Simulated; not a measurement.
The calculation used DFT PBE, scalar-relativistic, plane waves, PAW. Plane waves to 420 eV, a 12×12×8 mesh through Γ for the 5-atom cell and 0.10 eV Gaussian smearing; no spin polarisation.

The zero of energy is the elements' standard structures at the same level; no fitted shifts are applied.

Question: Give a relaxed trial structure of a trigonal metal made of Hf and Si, with a formation energy near −0.34 eV/atom and about 20 Å³ per atom, in a cell of 5 atoms.

Answer: Hf3Si2, space group P-3m1 (No. 164). Hf on a site of symmetry -3m is surrounded by 6 Si at 2.89 Å and 6 Hf at 3.14 Å; around Hf on a site of symmetry 3m lie 4 Si at 2.69 Å, 1 Si at 2.89 Å, 3 Hf at 3.14 Å and 3 Hf at 3.41 Å; around Si lie 4 Hf at 2.69 Å and 4 Hf at 2.89 Å.

Space group P-3m1 (No. 164). a = 4.572 Å, b = 4.572 Å, c = 5.574 Å, α = 90.00°, β = 90.00°, γ = 120.00°
```tsv
atom	site	symmetry	x	y	z
Hf	1a	-3m.	0.0000	0.0000	0.0000
Hf	2d	3m.	0.3333	0.6667	0.6937
Si	2d	3m.	0.3333	0.6667	0.2117
```

| Property | Result |
| --- | --- |
| Volume per atom | 20.18 Å³ |
| Density | 9.74 g/cm³ |
| Formation energy | −0.34 eV/atom |
| Gap on the 12×12×8 mesh of the 5-atom cell | 0 eV (a metal) |

It was reached by relaxing an invented guess, and it needn't be the stable form of this composition. The answer needn't be unique; the calculation gave this one.

Spin–orbit coupling, which can matter for Hf, is left out. Symmetry constrained the relaxation, so the result can be a saddle point.

Wall time of the runs with 5 atoms in the input, where recorded: PBE single point, 6.1 s; PBE cell relaxation (2 runs), 54 s to 3.9 min each. They ran on one thread of Arm Neoverse V2. Launch command: `dft run input.yaml --threads 1 --pin off --max-ram 2560MiB --backend cpu --events-out ev --progress --plain --runs-dir out`. The times give a sense of scale, and aren't a controlled comparison. The hosts were shared with other jobs. The program was a development build.
